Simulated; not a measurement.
ZrTiO₄ on the sites of tetragonal HfO2 (relaxed group P-4m2) at its r2SCAN geometry, run at 3 levels of theory. The calculation is spin-unpolarised, and the structure need not be a phase that has been made.

The r2SCAN input:
```yaml
crystal:
  lattice:
    - [3.4904349035, 0.0, 0.0]
    - [0.0, 3.4904349035, 0.0]
    - [0.0, 0.0, 5.2080340734]
  atoms:
    - { symbol: Ti, position: [0.5, 0.5, 0.5] }
    - { symbol: Zr, position: [0.0, 0.0, 0.0] }
    - { symbol: O, position: [0.5, 0.0, 0.6680346489] }
    - { symbol: O, position: [0.0, 0.5, 0.8080360184] }
    - { symbol: O, position: [0.0, 0.5, 0.3319653511] }
    - { symbol: O, position: [0.5, 0.0, 0.1919639816] }
kpoints:
  mp_grid: { grid: [8, 8, 6] }
  band_path:
    path:
      - [0.0, 0.0, 0.0]
      - [0.0, 0.5, 0.0]
      - [0.5, 0.5, 0.0]
      - [0.0, 0.0, 0.5]
      - [0.0, 0.5, 0.5]
      - [0.5, 0.5, 0.5]
      - [0.255208, 0.255208, 0.0]
    npoints: 1
hamiltonian:
  xc: r2scan
scf:
  occupations: { method: fixed }
  n_extra_bands: 5
output:
  forces: true
  stress: true
  eigenvalues: true
```

Main results, then, where recorded, the levels near the gap in eV from the Fermi energy (columns number the bands from 0), one row a point of the path (Γ, X, M, Z, R, A, M–Γ (0.49)):
```
Crystal: 6 atoms, lattice volume = 63.450 Å³
Symmetry: 8 space group operations
Space group: P-4m2 (ITA 115)
```
```
Basis set: ecut = 500 eV, 1611 PW (Γ)
k-points: 60 of 384 (time reversal used)
SCF converged after 9 iterations
Free energy (F): -8983.752417 eV
Fermi energy:    10.207526 eV
--- Forces (eV/Å), atoms counted from 1 ---
  atom   1  Ti      0.00000      0.00000      0.00000
  atom   2  Zr      0.00000      0.00000      0.00000
  atom   3  O       0.00000      0.00000      0.00068
  atom   4  O       0.00000      0.00000      0.00003
  atom   5  O       0.00000      0.00000    -0.00068
  atom   6  O       0.00000      0.00000    -0.00003
--- Stress (GPa, compression-positive) ---
       -0.004999       0.000000       0.000000
        0.000000      -0.004999       0.000000
        0.000000       0.000000       0.045497
  P = ⅓ Tr σ = 0.0118 GPa (0.118 kbar)
```
```tsv
band_20	band_21	band_22	band_23	band_24	band_25	band_26
-1.343	-0.266	-0.066	-0.066	2.807	3.746	5.366
-1.621	-1.302	-0.206	-0.177	2.984	3.857	3.858
-0.880	-0.757	-0.738	-0.738	3.116	3.924	3.924
-1.041	-1.041	-0.010	-0.010	2.841	3.814	5.443
-1.827	-1.394	-0.807	-0.719	2.935	3.598	3.772
-1.458	-1.458	-0.366	-0.081	3.228	3.899	3.899
-1.178	-0.700	-0.241	0.001	3.489	3.646	4.308
```

The r2SCAN gap is indirect, 2.81 eV (M–Γ (0.49 of the way from M) to Γ), below the direct gap of 2.85 eV at Z. The lowest empty level at Z lies only 34 meV higher, so the place of the conduction bottom isn't settled.

HSE06. Against the first input these blocks differ (the band path and keys that only write files left aside):
```yaml
kpoints:
  mp_grid: { grid: [4, 4, 4] }
hamiltonian:
  xc: hse06
```

```
Basis set: ecut = 420 eV, 1253 PW (Γ)
k-points: 18 of 64 (time reversal used)
Exchange kernel: α = 0.2500, screened, ω = 0.2079 Å⁻¹, Wigner–Seitz truncation, v(0) = 1026.1729 eV·Å³, q-mesh 4×4×4
hybrid outer 1: dexx = +4.704e-2 eV, tail = 1.17e-4 eV
hybrid outer 2: dexx = +4.296e-6 eV, tail = 3.74e-8 eV, Δε = 2.55e-3 eV, ΔF = 1.19e-2 eV/Å
hybrid outer 3: dexx = +2.481e-9 eV, tail = 1.08e-9 eV, Δε = 9.29e-5 eV, ΔF = 1.47e-5 eV/Å
hybrid SCF converged: 3 outer / 18 inner (+4 warm-up)
Free energy (F): -8963.226077 eV
Fermi energy:    9.561038 eV
--- Forces (eV/Å), atoms counted from 1 ---
  atom   1  Ti      0.00000      0.00000      0.00000
  atom   2  Zr      0.00000      0.00000      0.00000
  atom   3  O       0.00000      0.00000    -0.09403
  atom   4  O       0.00000      0.00000      0.09679
  atom   5  O       0.00000      0.00000      0.09403
  atom   6  O       0.00000      0.00000    -0.09679
--- Stress (GPa, compression-positive) ---
       -3.176857       0.000000       0.000000
        0.000000      -3.176857       0.000000
        0.000000       0.000000      -2.397150
  P = ⅓ Tr σ = -2.9170 GPa (-29.170 kbar)
```
```tsv
band_20	band_21	band_22	band_23	band_24	band_25	band_26
-1.413	-0.300	-0.062	-0.062	3.953	4.974	6.504
-1.699	-1.399	-0.238	-0.213	4.144	4.989	5.089
-0.951	-0.855	-0.783	-0.783	4.352	5.048	5.048
-1.154	-1.154	0.000	0.000	3.999	5.084	6.593
-1.948	-1.529	-0.899	-0.795	4.102	4.810	4.913
-1.590	-1.590	-0.313	-0.111	4.447	5.027	5.027
-1.255	-0.737	-0.260	-0.027	4.725	4.859	5.461
```

With HSE06 the valence top lies at Z and the conduction bottom at Γ, 3.95 eV higher; the smallest vertical gap, at Z, is 4.00 eV. The mean pressure at these positions is -2.9 GPa, compression counted positive. (The program warns that its thresholds are loose for a hybrid's stress.)

PBE0. Against the first input these blocks differ (the band path and keys that only write files left aside):
```yaml
kpoints:
  mp_grid: { grid: [4, 4, 4] }
hamiltonian:
  xc: pbe0
```

```
Basis set: ecut = 420 eV, 1253 PW (Γ)
k-points: 18 of 64 (time reversal used)
hybrid outer 1: dexx = +6.179e-2 eV, tail = 1.53e-4 eV
hybrid outer 2: dexx = +8.946e-6 eV, tail = 5.24e-8 eV, Δε = 4.46e-3 eV, ΔF = 1.28e-2 eV/Å
hybrid outer 3: dexx = +2.943e-9 eV, tail = 2.40e-9 eV, Δε = 1.40e-4 eV, ΔF = 1.07e-4 eV/Å
hybrid SCF converged: 3 outer / 17 inner (+4 warm-up)
Free energy (F): -8963.548205 eV
Fermi energy:    9.176200 eV
--- Forces (eV/Å), atoms counted from 1 ---
  atom   1  Ti      0.00000      0.00000      0.00000
  atom   2  Zr      0.00000      0.00000      0.00000
  atom   3  O       0.00000      0.00000    -0.10069
  atom   4  O       0.00000      0.00000      0.09034
  atom   5  O       0.00000      0.00000      0.10069
  atom   6  O       0.00000      0.00000    -0.09034
--- Stress (GPa, compression-positive) ---
       -3.199615       0.000000       0.000000
        0.000000      -3.199615       0.000000
        0.000000       0.000000      -2.430405
  P = ⅓ Tr σ = -2.9432 GPa (-29.432 kbar)
```
```tsv
band_20	band_21	band_22	band_23	band_24	band_25	band_26
-1.425	-0.306	-0.062	-0.062	4.703	5.740	7.268
-1.707	-1.407	-0.246	-0.220	4.899	5.749	5.858
-0.965	-0.860	-0.793	-0.793	5.113	5.807	5.807
-1.163	-1.163	0.000	0.000	4.753	5.853	7.363
-1.968	-1.540	-0.907	-0.802	4.856	5.574	5.674
-1.605	-1.605	-0.305	-0.111	5.211	5.785	5.785
-1.272	-0.739	-0.261	-0.033	5.491	5.622	6.223
```

The PBE0 gap is indirect, 4.70 eV (Z to Γ), below the direct gap of 4.75 eV at Z. The mean pressure at these positions is -2.9 GPa, compression counted positive. (The program warns that its thresholds are loose for a hybrid's stress.)

Small level splittings and stresses of the hybrids carry the error of their coarser meshes.

Totals of different functionals can't be compared.

The runs are scalar-relativistic, without spin-orbit coupling.

Wall times with 6 atoms in the input: PBE band structure, 5.1 s; r2SCAN single point, 8.9 s; PBE relaxation, 14 s; r2SCAN relaxation, 21 s; PBE0 single point, 45 s; HSE06 single point, 46 s. They ran on 4 threads of Arm Neoverse V2. Launch command: `dft run input.yaml --threads 4 --pin off --max-ram 6451MiB --backend cpu --events-out ev --progress --plain --runs-dir out`. This isn't a like-for-like benchmark. The hosts were shared, and the program was a development build.
